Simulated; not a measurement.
Theory: DFT PBE, scalar-relativistic, plane waves, PAW. All cells share a 420 eV cutoff and Γ-centred k meshes spaced at most about 0.3 Å⁻¹ (about 0.25 or finer for metals, 2π included). No spin polarisation.

Energies over the elements count from the elements' standard structures at the same level (O₂ as a molecule), with no fitted energy shifts.

These are static total energies at zero pressure. Larger cells and other orderings weren't all tried, so the list isn't exhaustive. Spin–orbit coupling, which can matter for Hf, is left out. The cell is a metal run without spin; a magnetic state may lie lower.

A search for Hf3TiO3 gave 4 distinct relaxed structures. Coordination counts O atoms around Hf and Ti (those within 1.25 times the shortest such distance or 1.15 times the sum of covalent radii, 1.27 where that leaves under three; a slash parts the counts of unlike sites). Cells relaxed within their symmetry can be saddle points.

Question: What is the best candidate for Hf3TiO3?

Answer: The one with space group P4mm (No. 99), reached from: random cell. It has a = 4.273 Å, c = 5.166 Å, 13.5 Å³/atom, no gap on the mesh. Hf on a site of symmetry 2mm has 3 O at 2.23 Å, 1 O at 2.94 Å, 6 Hf at 3.02–3.17 Å, 2 Ti at 3.20 Å and 2 Ti at 3.50 Å; Hf on a site of symmetry 4mm has 4 O at 2.22 Å, 4 Ti at 3.02 Å and 4 Hf at 3.17 Å; Ti has 5 O at 2.12–2.21 Å, 4 Hf at 3.02 Å, 1 O at 3.04 Å, 4 Hf at 3.20 Å and 4 Hf at 3.50 Å; O on a site of symmetry 4mm is surrounded by 1 Ti at 2.12 Å and 4 Hf at 2.23 Å; 1 more site not described. Its energy over the elements is −2.03 eV/atom. It lies below the elements, which doesn't yet make it stable against other compounds or structures. An observed structure of this formula, if there is one, may be missing.

```cif
data_structure
_symmetry_space_group_name_H-M 'P4mm'
_symmetry_Int_Tables_number 99
_cell_length_a 4.2726
_cell_length_b 4.2726
_cell_length_c 5.1657
_cell_angle_alpha 90.000
_cell_angle_beta 90.000
_cell_angle_gamma 90.000
_cell_volume 94.30
loop_
_atom_site_label
_atom_site_type_symbol
_atom_site_symmetry_multiplicity
_atom_site_Wyckoff_symbol
_atom_site_fract_x
_atom_site_fract_y
_atom_site_fract_z
_atom_site_occupancy
Hf1 Hf 2 c 0.50000 0.00000 0.40541 1
Hf2 Hf 1 b 0.50000 0.50000 0.95202 1
Ti1 Ti 1 a 0.00000 0.00000 0.94327 1
O1 O 1 a 0.00000 0.00000 0.53227 1
O2 O 2 c 0.50000 0.00000 0.83649 1
```

Question: How much higher is the P3m1 structure with 13.0 Å³/atom and coordination Hf 3/6, Ti 3 (reached from: a cell proposed by chemical analogy)?

Answer: 65 meV/atom. Its gap on the mesh is 0.03 eV.

Question: How much higher is the Pm-3m structure with 12.9 Å³/atom and coordination Hf 4, Ti 6 (reached from: random cell)?

Answer: 85 meV/atom. It has no gap on its mesh.
